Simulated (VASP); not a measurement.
# CoO (Pm-3m) in VASP: further runs

One crystal, CoO, is run at these levels: PBE+U; tasks: single point.

All numbers are computed with VASP 6.6.1; they aren't measurements. Logs are shortened: lines on timing, memory, paths and dates and some standing lists are left out, and cuts for length are marked.

## (1) The crystal as given

Symmetry: Pm-3m, No. 221, cubic system. The conventional cell has a = 2.571 Å, b = 2.571 Å, c = 2.571 Å, α = 90.00°, β = 90.00°, γ = 90.00°. Around Co (site symmetry m-3m) lie 8 O at 2.23 Å. O (site symmetry m-3m) has 8 Co at 2.23 Å as nearest neighbours.

Measurements of this composition are mostly on another form, of space group No. 225.

## (2) Single point, PBE+U, collinear spin, ferromagnetic start

Input file INCAR:

```
SYSTEM = CoO
PREC = Accurate ; ENCUT = 520
EDIFF = 1E-7 ; ISMEAR = 0
SIGMA = 0.05 ; LREAL = .False.
LASPH = .True. ; NELM = 150
ALGO = Fast ; ISIF = 2
LWAVE = .False. ; LCHARG = .True.
ISPIN = 2 ; MAGMOM = 2 0
LORBIT = 11 ; NUPDOWN = 4
LMAXMIX = 4 ; LDAU = .True.
LDAUTYPE = 2 ; LDAUL = 2 -1
LDAUU = 7 0 ; LDAUJ = 0 0
LDAUPRINT = 1 ; GGA = PE
LELF = .True. ; LVHAR = .True.
NBANDS = 18
```

Input file KPOINTS:

```
Automatic mesh
0
Gamma
  7 7 7
  0 0 0
```

Input file POSCAR:

```
CoO
1.0
    2.5705263100      0.0000000000      0.0000000000
    0.0000000000      2.5705263100      0.0000000000
    0.0000000000      0.0000000000      2.5705263100
Co O
1 1
Direct
    0.0000000000      0.0000000000      0.0000000000
    0.5000000000      0.5000000000      0.5000000000
```

Potentials or basis: VASP PAW PBE potentials, release 64 (Co, O).

The run is started by

```bash
> cat potpaw_PBE.64/Co/POTCAR potpaw_PBE.64/O/POTCAR > POTCAR
> mpirun -np 1 vasp_std > vasp.out
```

OUTCAR:

```text
SYSTEM = CoO
   PREC = Accurate
   ENCUT = 520
   EDIFF = 1E-7
   ISMEAR = 0
   LREAL = .False.
   LASPH = .True.
   NELM = 150
   ISIF = 2
   ISPIN = 2
   LORBIT = 11
   NUPDOWN = 4
   GGA = PE

 ion  position               nearest neighbor table
   1  0.000  0.000  0.000-   2 2.23   2 2.23   2 2.23   2 2.23   2 2.23   2 2.23   2 2.23   2 2.23

   2  0.500  0.500  0.500-   1 2.23   1 2.23   1 2.23   1 2.23   1 2.23   1 2.23   1 2.23   1 2.23

  LATTYP: Found a simple cubic cell.
 ALAT       =     2.5705263100

  Lattice vectors:

 A1 = (   2.5705263100,   0.0000000000,   0.0000000000)
 A2 = (   0.0000000000,   2.5705263100,   0.0000000000)
 A3 = (   0.0000000000,   0.0000000000,   2.5705263100)

Analysis of symmetry for initial positions (statically):
=====================================================================
 Subroutine PRICEL returns:
 Original cell was already a primitive cell.

 Routine SETGRP: Setting up the symmetry group for a
 simple cubic supercell.

 Subroutine GETGRP returns: Found 48 space group operations
 (whereof 48 operations were pure point group operations)
 out of a pool of 48 trial point group operations.

The static configuration has the point symmetry O_h .

Analysis of symmetry for dynamics (positions and initial velocities):
=====================================================================
 Subroutine PRICEL returns:
 Original cell was already a primitive cell.

 Routine SETGRP: Setting up the symmetry group for a
 simple cubic supercell.

 Subroutine GETGRP returns: Found 48 space group operations
 (whereof 48 operations were pure point group operations)
 out of a pool of 48 trial point group operations.

The dynamic configuration has the point symmetry O_h .

Analysis of structural, dynamic, and magnetic symmetry:
=====================================================================
 Subroutine PRICEL returns:
 Original cell was already a primitive cell.

 Routine SETGRP: Setting up the symmetry group for a
 simple cubic supercell.

 Subroutine GETGRP returns: Found 48 space group operations
 (whereof 48 operations were pure point group operations)
 out of a pool of 48 trial point group operations.

The overall configuration has the point symmetry O_h .

 Subroutine INISYM returns: Found 48 space group operations
 (whereof 48 operations are pure point group operations),
 and found     1 'primitive' translations

----------------------------------------------------------------------------------------

                                     Primitive cell

  volume of cell :      16.9850

  direct lattice vectors                    reciprocal lattice vectors
     2.570526310  0.000000000  0.000000000     0.389025390  0.000000000  0.000000000
     0.000000000  2.570526310  0.000000000     0.000000000  0.389025390  0.000000000
     0.000000000  0.000000000  2.570526310     0.000000000  0.000000000  0.389025390

  length of vectors
     2.570526310  2.570526310  2.570526310     0.389025390  0.389025390  0.389025390

  position of ions in fractional coordinates (direct lattice)
     0.000000000  0.000000000  0.000000000
     0.500000000  0.500000000  0.500000000

  ion indices of the primitive-cell ions
   primitive index   ion index
                 1           1
                 2           2

----------------------------------------------------------------------------------------

 KPOINTS: Automatic mesh

Automatic generation of k-mesh.
 Grid dimensions read from file:
 generate k-points for:    7    7    7
[... 72 lines left out ...]
   EMIN   =  10.00;   EMAX   =-10.00  energy-range for DOS
   EFERMI =   0.00;   METHOD = LEGACY
   ISMEAR =     0;   SIGMA  =   0.05  broadening in eV -4-tet -1-fermi 0-gaus
   EFERMI_NEDOS =   21; number of points for ismear=-14 and -15
   IALGO  =     68    algorithm
   IMIX   =      4    mixing-type and parameters
     AMIX     =   0.40;   BMIX     =  1.00
     AMIX_MAG =   1.60;   BMIX_MAG =  1.00
  volume/ion in A,a.u.               =       8.49        57.31
  Fermi-wavevector in a.u.,A,eV,Ry     =   1.570664  2.968124 33.565360  2.466984
  Thomas-Fermi vector in A             =   2.672363
   LORBIT       =     11    0 simple, 1 ext, 2 COOP (PROOUT), +10 PAW based schemes
 LDA+U is selected, type is set to LDAUTYPE =  2
   angular momentum for each species LDAUL =     2   -1
   U (eV)           for each species LDAUU =   7.0  0.0
   J (eV)           for each species LDAUJ =   0.0  0.0
   GGA     = PE    functional components
   LHFCALC =     F    Hartree Fock is set to
   AEXX    =    0.0000 exact exchange contribution
   IVDW    =     0    specifies the selected vdW correction
   LEPSILON=     F    determine dielectric tensor
   LRPA    =     F    only Hartree local field effects (RPA)
 spin polarized calculation
 RMM-DIIS sequential band-by-band and
 Gauss-broadening in eV      SIGMA  =   0.05
  energy-cutoff  :      520.00
  volume of cell :       16.99
 maximum number of plane-waves:       464
 NGX is ok and might be reduce to    20
   NGX =  9   NGY =  9   NGZ =  9

atom =   1  type =  1  l = 2

 onsite density matrix

spin component  1

  1.0124  0.0000 -0.0000 -0.0000 -0.0000
  0.0000  1.0124  0.0000  0.0000 -0.0000
 -0.0000  0.0000  0.9880 -0.0000  0.0000
 -0.0000  0.0000 -0.0000  1.0124  0.0000
 -0.0000 -0.0000  0.0000  0.0000  0.9880

spin component  2

  0.0591 -0.0000  0.0000  0.0000 -0.0000
 -0.0000  0.0591  0.0000 -0.0000  0.0000
  0.0000  0.0000  0.9704  0.0000  0.0000
  0.0000 -0.0000  0.0000  0.0591  0.0000
 -0.0000  0.0000  0.0000  0.0000  0.9704

 occupancies and eigenvectors

  o =  0.0591  v =  0.0000  0.0000  0.0000  0.0000  0.0000  0.3501 -0.0616 -0.0000 -0.9347 -0.0000      0.0000  0.0000  0.0000  0.0000  0.0000  0.0000  0.0000  0.0000  0.0000  0.0000
  o =  0.0591  v =  0.0000  0.0000  0.0000  0.0000  0.0000 -0.9359 -0.0637  0.0000 -0.3464 -0.0000      0.0000  0.0000  0.0000  0.0000  0.0000  0.0000  0.0000  0.0000  0.0000  0.0000
  o =  0.0591  v =  0.0000  0.0000  0.0000  0.0000  0.0000  0.0382 -0.9961  0.0000  0.0800 -0.0000      0.0000  0.0000  0.0000  0.0000  0.0000  0.0000  0.0000  0.0000  0.0000  0.0000
  o =  0.9704  v =  0.0000  0.0000  0.0000  0.0000  0.0000  0.0000 -0.0000  0.0785 -0.0000 -0.9969      0.0000  0.0000  0.0000  0.0000  0.0000  0.0000  0.0000  0.0000  0.0000  0.0000
  o =  0.9704  v =  0.0000  0.0000  0.0000  0.0000  0.0000 -0.0000 -0.0000 -0.9969  0.0000 -0.0785      0.0000  0.0000  0.0000  0.0000  0.0000  0.0000  0.0000  0.0000  0.0000  0.0000
  o =  0.9880  v =  0.0000  0.0000 -0.9998 -0.0000  0.0196  0.0000  0.0000  0.0000  0.0000  0.0000      0.0000  0.0000  0.0000  0.0000  0.0000  0.0000  0.0000  0.0000  0.0000  0.0000
  o =  0.9880  v =  0.0000  0.0000  0.0196  0.0000  0.9998  0.0000  0.0000  0.0000  0.0000  0.0000      0.0000  0.0000  0.0000  0.0000  0.0000  0.0000  0.0000  0.0000  0.0000  0.0000
  o =  1.0124  v =  0.0000 -0.0100  0.0000 -1.0000  0.0000  0.0000  0.0000  0.0000  0.0000  0.0000      0.0000  0.0000  0.0000  0.0000  0.0000  0.0000  0.0000  0.0000  0.0000  0.0000
  o =  1.0124  v =  1.0000  0.0000  0.0000  0.0000  0.0000  0.0000  0.0000  0.0000  0.0000  0.0000      0.0000  0.0000  0.0000  0.0000  0.0000  0.0000  0.0000  0.0000  0.0000  0.0000
  o =  1.0124  v =  0.0000 -1.0000 -0.0000  0.0100  0.0000  0.0000  0.0000  0.0000  0.0000  0.0000      0.0000  0.0000  0.0000  0.0000  0.0000  0.0000  0.0000  0.0000  0.0000  0.0000

 number of electron      15.0000024 magnetization       3.9999612

 Free energy of the ion-electron system (eV)
  ---------------------------------------------------
  ext. energy  EPLUGINS =         0.00000000
  ---------------------------------------------------
  free energy    TOTEN  =        -7.06182507 eV

  energy without entropy =       -7.05951867  energy(sigma->0) =       -7.06067187

 E-fermi :   7.2687     XC(G=0): -13.2719

 val. band max:       15.3470911451   @ k =   0.4286   0.4286   0.2857
 cond. band min:       7.2744547451   @ k =   0.1429   0.1429   0.0000
 fundamental gap:     -8.0726364000
 Fermi energy:        15.3487248089

 spin component 1

 k-point     1 :       0.0000    0.0000    0.0000
  band No.  band energies     occupation
      1     -11.6339      1.00000
      2       1.6924      1.00000
      3       1.6925      1.00000
      4       2.6218      1.00000
      5       2.6218      1.00000
      6       2.6220      1.00000
[... 396 lines left out ...]
      4      -0.1445      1.00000
      5       4.3508      1.00000
      6       4.3510      1.00000
[... 10 lines left out ...]
     17      45.7912      0.00000
     18      50.1333      0.00000
 Fermi energy:         7.2686676995

 spin component 2

 k-point     1 :       0.0000    0.0000    0.0000
  band No.  band energies     occupation
      1     -10.4424      1.00000
      2       3.3895      1.00000
      3       3.3910      1.00000
      4       7.5551      0.00000
      5       7.5551      0.00000
      6       7.5551      0.00000
[... 397 lines left out ...]
      5       6.2819      1.00000
      6       6.2838      1.00000
[... 10 lines left out ...]
     17      47.2267      0.00000
     18      51.3817      0.00000

------------------------ aborting loop because EDIFF is reached ----------------------------------------

  FORCE on cell =-STRESS in cart. coord.  units (eV):
  Direction    XX          YY          ZZ          XY          YZ          ZX
  --------------------------------------------------------------------------------------
  -------------------------------------------------------------------------------------
  Total        6.9263709      6.9263709      6.9263709     -0.0000000      0.0000000      0.0000000
  in kB      653.3564289    653.3564289    653.3564289     -0.0000000      0.0000000      0.0000000
  external PRESSURE =     653.3564289 kB  Pullay stress =       0.0000000 kB

 VOLUME and BASIS-vectors are now :
 -----------------------------------------------------------------------------
  energy-cutoff  :      520.00
  volume of cell :       16.99
      direct lattice vectors                 reciprocal lattice vectors
     2.570526310  0.000000000  0.000000000     0.389025390  0.000000000  0.000000000
     0.000000000  2.570526310  0.000000000     0.000000000  0.389025390  0.000000000
     0.000000000  0.000000000  2.570526310     0.000000000  0.000000000  0.389025390

 POSITION                                       TOTAL-FORCE (eV/Angst)
 -----------------------------------------------------------------------------------
      0.00000      0.00000      0.00000         0.000000      0.000000      0.000000
      1.28526      1.28526      1.28526         0.000000      0.000000      0.000000
 -----------------------------------------------------------------------------------
    total drift:                                0.000000      0.000000      0.000000

  FREE ENERGIE OF THE ION-ELECTRON SYSTEM (eV)
  ---------------------------------------------------
  free  energy   TOTEN  =        -7.0618250726 eV

  energy  without entropy=       -7.0595186698  energy(sigma->0) =       -7.06067187

 total charge

# of ion       s       p       d       tot
------------------------------------------
    1        0.480   0.407   7.104   7.991
    2        1.611   3.341   0.000   4.952
--------------------------------------------------
tot          2.092   3.749   7.104  12.944

 magnetization (x)

# of ion       s       p       d       tot
------------------------------------------
    1        0.196   0.058   2.888   3.143
    2        0.058   0.629   0.000   0.686
--------------------------------------------------
tot          0.254   0.687   2.888   3.829
```

It took 33 s on 1 thread of AMD EPYC 7R43 (Zen 3), shared host; peak memory 0.1 GiB.

Results:

* Free energy: -7.0618 eV
* Pressure: 65.3 GPa
* Net moment: 4.00 μB per cell
* Site moments: Co +3.14; O +0.69 μB
* Valence electrons inside the program's atomic spheres: Co 7.99; O 4.95

Eigenvalues of the final occupation matrices:
```
    site  spin  trace               eigenvalues
site 1 d     1   5.01  0.99 0.99 1.01 1.01 1.01
site 1 d     2   2.12  0.06 0.06 0.06 0.97 0.97
```

Caveat: the moment is held away from its start; the pressure on the cell as given is tens of GPa; the total moment is fixed, so each spin has its own Fermi level; a cell with one magnetic atom can't hold antiferromagnetic order, which such compounds often take. The state reached can hang on the start; a lower one may exist.

## (3) Single point, PBE+U, collinear spin, ferromagnetic start

Input file INCAR:

```
SYSTEM = CoO
PREC = Accurate ; ENCUT = 520
EDIFF = 1E-6 ; ISMEAR = 0
SIGMA = 0.05 ; LREAL = .False.
LASPH = .True. ; NELM = 100
ALGO = Normal ; ISIF = 2
LWAVE = .False. ; LCHARG = .True.
ISPIN = 2 ; MAGMOM = 2 0
LORBIT = 11 ; LMAXMIX = 4
LDAU = .True. ; LDAUTYPE = 2
LDAUL = 2 -1 ; LDAUU = 6 0
LDAUJ = 0 0 ; LDAUPRINT = 1
GGA = PE ; LELF = .True.
LVHAR = .True. ; NBANDS = 18
```

Input file KPOINTS:

```
regular mesh
0
Gamma
  7 7 7
  0 0 0
```

POSCAR is that of step 2.

Potentials or basis: VASP PAW PBE potentials, release 64 (Co, O).

The run is started by

```bash
> cat potpaw_PBE.64/Co/POTCAR potpaw_PBE.64/O/POTCAR > POTCAR
> mpirun -np 1 vasp_std > vasp.out
```

OUTCAR:

```text
SYSTEM = CoO
   PREC = Accurate
   ENCUT = 520
   EDIFF = 1E-6
   ISMEAR = 0
   LREAL = .False.
   LASPH = .True.
   NELM = 100
   ISIF = 2
   ISPIN = 2
   LORBIT = 11
   GGA = PE

 ion  position               nearest neighbor table
   1  0.000  0.000  0.000-   2 2.23   2 2.23   2 2.23   2 2.23   2 2.23   2 2.23   2 2.23   2 2.23

   2  0.500  0.500  0.500-   1 2.23   1 2.23   1 2.23   1 2.23   1 2.23   1 2.23   1 2.23   1 2.23

  LATTYP: Found a simple cubic cell.
 ALAT       =     2.5705263100

  Lattice vectors:

 A1 = (   2.5705263100,   0.0000000000,   0.0000000000)
 A2 = (   0.0000000000,   2.5705263100,   0.0000000000)
 A3 = (   0.0000000000,   0.0000000000,   2.5705263100)

Analysis of symmetry for initial positions (statically):
=====================================================================
 Subroutine PRICEL returns:
 Original cell was already a primitive cell.

 Routine SETGRP: Setting up the symmetry group for a
 simple cubic supercell.

 Subroutine GETGRP returns: Found 48 space group operations
 (whereof 48 operations were pure point group operations)
 out of a pool of 48 trial point group operations.

The static configuration has the point symmetry O_h .

Analysis of symmetry for dynamics (positions and initial velocities):
=====================================================================
 Subroutine PRICEL returns:
 Original cell was already a primitive cell.

 Routine SETGRP: Setting up the symmetry group for a
 simple cubic supercell.

 Subroutine GETGRP returns: Found 48 space group operations
 (whereof 48 operations were pure point group operations)
 out of a pool of 48 trial point group operations.

The dynamic configuration has the point symmetry O_h .

Analysis of structural, dynamic, and magnetic symmetry:
=====================================================================
 Subroutine PRICEL returns:
 Original cell was already a primitive cell.

 Routine SETGRP: Setting up the symmetry group for a
 simple cubic supercell.

 Subroutine GETGRP returns: Found 48 space group operations
[... 194 lines left out ...]
  energy without entropy =      -10.65965514  energy(sigma->0) =      -10.65965514

 E-fermi :   9.0941     XC(G=0): -13.2353

 val. band max:        8.6967852675   @ k =   0.4286   0.0000   0.0000
 cond. band min:      10.6560676405   @ k =   0.0000   0.0000   0.0000
 fundamental gap:      1.9592823731
 Fermi energy:         9.0941241306

 spin component 1

 k-point     1 :       0.0000    0.0000    0.0000
  band No.  band energies     occupation
      1     -10.7767      1.00000
      2       2.2001      1.00000
      3       2.2003      1.00000
      4       3.1020      1.00000
      5       3.1020      1.00000
      6       3.1022      1.00000
[... 396 lines left out ...]
      4       0.4652      1.00000
      5       4.8189      1.00000
      6       4.8191      1.00000
[... 10 lines left out ...]
     17      44.4572      0.00000
     18      46.2867      0.00000
 Fermi energy:         9.0941241306

 spin component 2

 k-point     1 :       0.0000    0.0000    0.0000
  band No.  band energies     occupation
      1     -10.4149      1.00000
      2       3.5605      1.00000
      3       3.5616      1.00000
      4       7.6057      1.00000
      5       7.6057      1.00000
      6       7.6058      1.00000
[... 397 lines left out ...]
      5       6.5152      1.00000
      6       6.5168      1.00000
[... 10 lines left out ...]
     17      47.0249      0.00000
     18      49.7819      0.00000

------------------------ aborting loop because EDIFF is reached ----------------------------------------

  FORCE on cell =-STRESS in cart. coord.  units (eV):
  Direction    XX          YY          ZZ          XY          YZ          ZX
  --------------------------------------------------------------------------------------
  -------------------------------------------------------------------------------------
  Total        1.7963541      1.7963541      1.7963541      0.0000000      0.0000000     -0.0000000
  in kB      169.4479663    169.4479663    169.4479663      0.0000000      0.0000000     -0.0000000
  external PRESSURE =     169.4479663 kB  Pullay stress =       0.0000000 kB

 VOLUME and BASIS-vectors are now :
 -----------------------------------------------------------------------------
  energy-cutoff  :      520.00
  volume of cell :       16.99
      direct lattice vectors                 reciprocal lattice vectors
     2.570526310  0.000000000  0.000000000     0.389025390  0.000000000  0.000000000
     0.000000000  2.570526310  0.000000000     0.000000000  0.389025390  0.000000000
     0.000000000  0.000000000  2.570526310     0.000000000  0.000000000  0.389025390

 POSITION                                       TOTAL-FORCE (eV/Angst)
 -----------------------------------------------------------------------------------
      0.00000      0.00000      0.00000         0.000000      0.000000      0.000000
      1.28526      1.28526      1.28526         0.000000      0.000000      0.000000
 -----------------------------------------------------------------------------------
    total drift:                               -0.000000      0.000000      0.000000

  FREE ENERGIE OF THE ION-ELECTRON SYSTEM (eV)
  ---------------------------------------------------
  free  energy   TOTEN  =       -10.6596551439 eV

  energy  without entropy=      -10.6596551439  energy(sigma->0) =      -10.65965514

 total charge

# of ion       s       p       d       tot
------------------------------------------
    1        0.313   0.393   7.167   7.872
    2        1.566   3.459   0.000   5.025
--------------------------------------------------
tot          1.879   3.852   7.167  12.898

 magnetization (x)

# of ion       s       p       d       tot
------------------------------------------
    1        0.014   0.017   2.754   2.785
    2        0.018   0.182   0.000   0.200
--------------------------------------------------
tot          0.032   0.199   2.754   2.984
```

It took 22 s on 1 thread of AMD EPYC 7R43 (Zen 3), shared host; peak memory 0.09 GiB.

What came out:

- Free energy: -10.6597 eV
- Pressure: 16.9 GPa
- Band gap on the k mesh: 1.96 eV, indirect (least direct gap 2.94 eV)
- Net moment: 3.00 μB per cell
- Site moments: Co +2.79; O +0.20 μB
- Valence electrons inside the program's atomic spheres: Co 7.87; O 5.03

Eigenvalues of the final occupation matrices:
| site | spin | trace | eigenvalues |
| --- | --- | --- | --- |
| site 1 d | 1 | 4.98 | 0.97 0.97 1.01 1.01 1.01 |
| site 1 d | 2 | 2.22 | 0.09 0.09 0.09 0.97 0.97 |

Caveat: an odd mesh through Γ misses points on the zone boundary, where band edges often lie; a cell with one magnetic atom can't hold antiferromagnetic order, which such compounds often take. The state reached can hang on the start; a lower one may exist.

(Continued in part 2 of 2.)
